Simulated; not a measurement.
Theory: DFT PBE, scalar-relativistic, plane waves, PAW. All cells share a 420 eV cutoff and Γ-centred k meshes spaced at most about 0.3 Å⁻¹ (about 0.25 or finer for metals, 2π included). No spin polarisation.

All energies are static (0 K, no zero-point motion).

Two relaxed structures of Ti2SnTe2:

A.

```yaml
crystal:
  lattice:
    - [3.86026, 0.00000, 0.00000]
    - [-1.93013, 3.34309, 0.00000]
    - [0.00000, 0.00000, 20.86387]
  atoms:
    - { symbol: Ti, position: [0.66667, 0.33333, 0.83428] }
    - { symbol: Ti, position: [0.66667, 0.33333, 0.66572] }
    - { symbol: Ti, position: [0.33333, 0.66667, 0.16572] }
    - { symbol: Ti, position: [0.33333, 0.66667, 0.33428] }
    - { symbol: Sn, position: [0.00000, 0.00000, 0.75000] }
    - { symbol: Sn, position: [0.00000, 0.00000, 0.25000] }
    - { symbol: Te, position: [0.33333, 0.66667, 0.91166] }
    - { symbol: Te, position: [0.33333, 0.66667, 0.58834] }
    - { symbol: Te, position: [0.66667, 0.33333, 0.08833] }
    - { symbol: Te, position: [0.66667, 0.33333, 0.41167] }
```

B.

```yaml
crystal:
  lattice:
    - [1.90739, 1.10123, 10.20379]
    - [-1.90739, 1.10123, 10.20379]
    - [0.00000, -2.20247, 10.20379]
  atoms:
    - { symbol: Ti, position: [0.39056, 0.39056, 0.39056] }
    - { symbol: Ti, position: [0.60944, 0.60944, 0.60944] }
    - { symbol: Sn, position: [0.00000, 0.00000, 0.00000] }
    - { symbol: Te, position: [0.77840, 0.77840, 0.77840] }
    - { symbol: Te, position: [0.22160, 0.22160, 0.22160] }
```

Problem. Which form is favoured at zero pressure, and by what margin per atom?

Solution. A is lower, by 16 meV/atom. A has space group P6_3/mmc (No. 194), 26.9 Å³/atom and no gap on its mesh; B has space group R-3m (No. 166), 25.7 Å³/atom and no gap. Counting Te atoms around Sn and Ti (those within 1.25 times the shortest such distance or 1.15 times the sum of covalent radii, 1.27 where that leaves under three; the shortest distance is added where it exceeds 1.18 times the sum of covalent radii), A has Ti 3, Sn 6 from 4.0 Å and B has Ti 3, Sn 6 from 4.1 Å. In A, Ti is surrounded by 3 Te at 2.75 Å and 3 Sn at 2.84 Å; Sn has 6 Ti at 2.84 Å; Te is surrounded by 3 Ti at 2.75 Å. In B, Ti is surrounded by 3 Te at 2.76 Å and 3 Sn at 2.81 Å; Sn is surrounded by 6 Ti at 2.81 Å; Te is surrounded by 3 Ti at 2.76 Å. Both come from invented guesses.

The k mesh leaves some 4 meV/atom of noise in the energy of each metallic cell. No dispersion correction is applied, so the spacing and binding between layers, chains or molecules are poorly described (P6_3/mmc, R-3m), and this can change margins and order among such cells. Spin–orbit coupling, which can matter for Te, is left out. Cells relaxed within their symmetry can be saddle points.
